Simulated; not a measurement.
NiS2 as a 2H monolayer was relaxed with 5 functionals in a PAW code, cell and atoms free, the symmetry of the start kept (meshes: PBE 12×12×1, r2SCAN 12×12×1, PBEsol 12×12×1, LDA 12×12×1, HSE06 6×6×1). No spin polarisation. The prototype was imposed, so other structures may be more stable.

The r2SCAN result:
```
CELL_PARAMETERS angstrom
3.50514 0.00000 0.00000
-1.75257 3.03554 0.00000
0.00000 0.00000 29.71673
ATOMIC_POSITIONS crystal
Ni 0.33333 0.66667 0.30286
S 0.66667 0.33333 0.33843
S 0.66667 0.33333 0.26729
```
Periodic in the plane only; c spans the vacuum.

In-plane lattice: a = 3.505 Å, b = 3.505 Å, γ = 120.0°; thickness between the outer nuclei 2.11 Å. Ni has 6 S at 2.28 Å; S has 1 S at 2.11 Å and 3 Ni at 2.28 Å.

Task: What lattice does PBE give?

Result: a = 3.536 Å; the area differs by +1.8 % from r2SCAN's. Ni has 6 S at 2.30 Å; S has 1 S at 2.12 Å and 3 Ni at 2.30 Å.

Task: How does the cell change with HSE06?

Result: a = 3.507 Å; the area differs by +0.1 % from r2SCAN's. Ni has 6 S at 2.28 Å; S has 1 S at 2.09 Å and 3 Ni at 2.28 Å.

Task: Held at the r2SCAN cell, what mean stress do LDA and PBE find, and does its sign point to their own minimum?

Result: Yes. LDA -2.67 N/m, and its relaxed area is -5.4 % from r2SCAN's; PBE +1.07 N/m, and its relaxed area is +1.8 % from r2SCAN's. Compression counts positive, so a positive stress asks for a larger cell.

The cell is metallic with PBE, r2SCAN, PBEsol, LDA, and these meshes limit the relaxed cells of a metal. A gap that a hybrid shows on its coarser mesh alone may close between the points.

The meshes of the hybrids are coarse, so their gaps aren't converged to the digits shown.

Run times: 7 timed runs behind this (inputs of 3 atoms) needed 6.5 s to 1.7 min of wall time each (median 13 s), on 2 threads of AMD EPYC 7R13 (Zen 3), plus one NVIDIA H100 GPU for 5 of the runs. For example: LDA single point, 6.5 s on 2 threads; PBEsol relaxation, 12 s on one NVIDIA H100 GPU, with 2 threads; r2SCAN relaxation, 17 s on one NVIDIA H100 GPU, with 2 threads; HSE06 relaxation, 1.7 min on one NVIDIA H100 GPU, with 2 threads. Each time covers all that its run computed. The hosts were shared with other jobs. The program was a development build.
